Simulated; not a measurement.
Method: DFT PBE, scalar-relativistic, plane waves, PAW. Cutoff 420 eV, Γ-centred meshes of about 0.25 Å⁻¹ or finer for metals and 0.3 Å⁻¹ for insulators (2π included), Gaussian smearing. Collinear spin where magnetic atoms keep a moment. Cell and atoms relax within the symmetry of the start, first on a coarse mesh.

One candidate of a structure search for Li2NiCl4 was a cell proposed by chemical analogy (Fd-3m), with a guessed size and parallel starting moments:

```yaml
crystal:
  lattice:
    - [0.00000, 5.20000, 5.20000]
    - [5.20000, 0.00000, 5.20000]
    - [5.20000, 5.20000, 0.00000]
  atoms:
    - { symbol: Li, position: [0.12500, 0.12500, 0.12500] }
    - { symbol: Li, position: [0.62500, 0.12500, 0.12500] }
    - { symbol: Li, position: [0.12500, 0.12500, 0.62500] }
    - { symbol: Li, position: [0.12500, 0.62500, 0.12500] }
    - { symbol: Ni, position: [0.50000, 0.50000, 0.50000] }
    - { symbol: Ni, position: [0.75000, 0.75000, 0.75000] }
    - { symbol: Cl, position: [0.89600, 0.36800, 0.36800] }
    - { symbol: Cl, position: [0.36800, 0.36800, 0.89600] }
    - { symbol: Cl, position: [0.36800, 0.36800, 0.36800] }
    - { symbol: Cl, position: [0.36800, 0.89600, 0.36800] }
    - { symbol: Cl, position: [0.88200, 0.88200, 0.35400] }
    - { symbol: Cl, position: [0.88200, 0.35400, 0.88200] }
    - { symbol: Cl, position: [0.35400, 0.88200, 0.88200] }
    - { symbol: Cl, position: [0.88200, 0.88200, 0.88200] }
```

Problem. What does it relax into?

Solution. It goes from Fd-3m at 20.1 Å³/atom to Fd-3m at 19.7 Å³/atom, with ferromagnetic moments up to 1.5 μB, and is of the spinel type. Conventional cell: a = 10.329 Å. Li has 6 Cl at 2.56 Å; Ni has 4 Cl at 2.27 Å; around Cl lie 1 Ni at 2.27 Å and 3 Li at 2.56 Å.

```yaml
crystal:
  lattice:
    - [0.00000, 5.16462, 5.16462]
    - [5.16462, 0.00000, 5.16462]
    - [5.16462, 5.16462, 0.00000]
  atoms:
    - { symbol: Li, position: [0.12500, 0.12500, 0.12500] }
    - { symbol: Li, position: [0.62500, 0.12500, 0.12500] }
    - { symbol: Li, position: [0.12500, 0.12500, 0.62500] }
    - { symbol: Li, position: [0.12500, 0.62500, 0.12500] }
    - { symbol: Ni, position: [0.50000, 0.50000, 0.50000] }
    - { symbol: Ni, position: [0.75000, 0.75000, 0.75000] }
    - { symbol: Cl, position: [0.88101, 0.37300, 0.37300] }
    - { symbol: Cl, position: [0.37300, 0.37300, 0.88101] }
    - { symbol: Cl, position: [0.37300, 0.37300, 0.37300] }
    - { symbol: Cl, position: [0.37300, 0.88101, 0.37300] }
    - { symbol: Cl, position: [0.87700, 0.87700, 0.36899] }
    - { symbol: Cl, position: [0.87700, 0.36899, 0.87700] }
    - { symbol: Cl, position: [0.36899, 0.87700, 0.87700] }
    - { symbol: Cl, position: [0.87700, 0.87700, 0.87700] }
```

Problem. How far does this end lie above the lowest Li2NiCl4 cell of the search, and what is that cell?

Solution. It lies 110 meV/atom above the lowest cell, which is no proven ground state. Space group Cmmm (No. 65), orthorhombic, a = 7.323 Å, b = 10.269 Å, c = 3.563 Å. Li is surrounded by 6 Cl at 2.56–2.57 Å; Ni is surrounded by 6 Cl at 2.42 Å; Cl on a site of symmetry 2mm is surrounded by 2 Ni at 2.42 Å and 2 Li at 2.57 Å; Cl on a site of symmetry m2m is surrounded by 1 Ni at 2.42 Å and 4 Li at 2.56 Å. Counting Cl atoms around Li and Ni (those within 1.25 times the shortest such distance or 1.15 times the sum of covalent radii, 1.27 where that leaves under three), the guess's end has Li 6, Ni 4 and the lowest cell has Li 6, Ni 6. The lowest cell has 19.1 Å³/atom and a gap of 1.26 eV on its mesh, against no gap for the guess's end.

Kohn–Sham gaps at this level usually fall short of measured ones. No Hubbard U is applied to the open shell of Ni. Another magnetic order may lie lower. In such compounds a missing gap is often an artefact of a semilocal functional without U, since the open shell pins the Fermi level. The guess's end is held by its symmetry and can be a saddle point. Some types were kept out of the candidates beforehand, so the set may lack a known form.

Cost: 3 of the runs behind this (PBE cell relaxation; inputs of 7 to 14 atoms) took 19 s to 2.1 min of wall time each, on one thread of Intel Xeon 6975P-C (Granite Rapids). Launch command: `dft run input.yaml --threads 1 --pin off --max-ram 2560MiB --backend cpu --events-out ev --progress --plain --runs-dir out`. The hosts were shared with other jobs. The program was a development build.
